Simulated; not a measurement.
Computed with DFT PBE, scalar-relativistic, plane waves, PAW. All cells share a 420 eV cutoff and Γ-centred k meshes spaced at most about 0.3 Å⁻¹ (about 0.25 or finer for metals, 2π included). No spin polarisation in the final relaxations.

These are static total energies at zero pressure. All come from trial cells, and lower structures may exist.

Question: Order these relaxed structures of Zn5CdTe6 by energy, lowest first, with the energy over the lowest of them.
A.

```
CELL_PARAMETERS angstrom
4.41486 0.00000 0.00000
0.00000 4.41486 0.00000
0.00000 0.00000 18.80934
ATOMIC_POSITIONS crystal
Zn 0.00000 0.00000 0.83764
Zn 0.50000 0.50000 0.00000
Zn 0.00000 0.00000 0.16236
Zn 0.50000 0.50000 0.32474
Zn 0.50000 0.50000 0.67526
Cd 0.00000 0.00000 0.50000
Te 0.50000 0.00000 0.91882
Te 0.00000 0.50000 0.08118
Te 0.50000 0.00000 0.24352
Te 0.00000 0.50000 0.40539
Te 0.50000 0.00000 0.59461
Te 0.00000 0.50000 0.75648
```

B.

```
CELL_PARAMETERS angstrom
4.13231 0.00000 0.00000
0.00000 4.13231 0.00000
0.00000 0.00000 17.49212
ATOMIC_POSITIONS crystal
Zn 0.00000 0.00000 0.67055
Zn 0.50000 0.50000 0.83668
Zn 0.00000 0.00000 0.00000
Zn 0.50000 0.50000 0.16332
Zn 0.00000 0.00000 0.32945
Cd 0.50000 0.50000 0.50000
Te 0.00000 0.00000 0.83814
Te 0.50000 0.50000 0.00000
Te 0.00000 0.00000 0.16186
Te 0.50000 0.50000 0.32424
Te 0.00000 0.00000 0.50000
Te 0.50000 0.50000 0.67576
```

Answer: A (0 meV/atom), B (284 meV/atom). Forms: A Zn and Cd ordered on zinc blende sites, P-4m2; B Zn and Cd ordered on rock salt sites, P4/mmm. Counting Te atoms around Cd and Zn (those within 1.25 times the shortest such distance or 1.15 times the sum of covalent radii): A has Zn 4, Cd 4; B has Zn 6, Cd 6.

Spin–orbit coupling, which can matter for Te, is left out. Cells relaxed within their symmetry can be saddle points. Some types were kept out of the candidates beforehand, so the set may lack a known form.

Cost: of two of the runs behind this (PBE cell relaxation; inputs of 12 atoms), the shorter needed 4.8 min of wall time and the longer 11 min, on one thread of Intel Xeon Platinum 8259CL (Skylake/Cascade Lake). Launch command: `dft run input.yaml --threads 1 --pin off --max-ram 2560MiB --backend cpu --events-out ev --progress --plain --runs-dir out`. The hosts were shared, and the program was a development build.
